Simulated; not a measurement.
# SrMnO3: the cost of one run

Program: an electronic-structure code. Level of theory: DFT, PBE, spin-orbit coupling, plane waves, PAW. These are calculated values, not measurements.

### Step 1. The cell

Symmetry: Pm-3m, No. 221, cubic system. The conventional cell has a = 3.825 Å, b = 3.825 Å, c = 3.825 Å, α = 90.00°, β = 90.00°, γ = 90.00°. Sr (site symmetry m-3m) is surrounded by 12 O at 2.70 Å. Mn (site symmetry m-3m) has 6 O at 1.91 Å as nearest neighbours. Around O (site symmetry 4/mmm) lie 2 Mn at 1.91 Å and 4 Sr at 2.70 Å.

Coordinates:

```
CELL_PARAMETERS angstrom
3.82542 0.00000 0.00000
0.00000 3.82542 0.00000
0.00000 0.00000 3.82542
ATOMIC_POSITIONS crystal
Sr 0.00000 0.00000 0.00000
Mn 0.50000 0.50000 0.50000
O 0.50000 0.50000 0.00000
O 0.00000 0.50000 0.50000
O 0.50000 0.00000 0.50000
```

The first density is read from a saved solution for the starting cell.

### Step 2. The relaxation

input.yaml

```yaml
crystal:
  lattice:
    - [3.825415, 0.0, 0.0]
    - [0.0, 3.825415, 0.0]
    - [0.0, 0.0, 3.825415]
  atoms:
    - { symbol: Sr, position: [0.0, 0.0, 0.0] }
    - { symbol: Mn, position: [0.5, 0.5, 0.5], spin: 4.5, spin_axis: [0.0, 0.0, 1.0] }
    - { symbol: O, position: [0.5, 0.5, 0.0] }
    - { symbol: O, position: [0.0, 0.5, 0.5] }
    - { symbol: O, position: [0.5, 0.0, 0.5] }
kpoints:
  mp_grid: { grid: [6, 6, 6], shift: [0, 0, 0] }
magnetization:
  noncollinear: true
  spin_orbit: true
scf:
  occupations: { method: fermi_dirac }
  lower_state_search: "off"
hamiltonian:
  pseudopotentials: { kind: paw_fr }
  xc: pbe
basis:
  ecutwfc: 420
  fft_grid_basis: typed
relax:
  max_steps: 60
  cell: { p_target: 5.0 }
  f_tol: 0.03
output:
  forces: true
  stress: true
  eigenvalues: true
  bader: true
  populations: true
  elf: true
  write_potential: true
  volumetric_format: npy
  dos:
    e_range: [-12, 8]
    de: 0.05
    projected: { site_lists: { Mn: [Mn], O: [O], Sr: [Sr] } }
    method: { smearing: { sigma: 0.1, scheme: gaussian } }
checkpoint:
  read: saved_state
```

The run is started by

```sh
$ dft run input.yaml --threads 2 --pin off --max-ram 2560MiB --backend cpu --events-out ev --progress --plain --runs-dir out
```

**Question.** How long does this run take on 2 threads of Arm Neoverse V1, shared host, and how much memory does it need?

About 3.1 min, with a peak of 0.65 GiB.
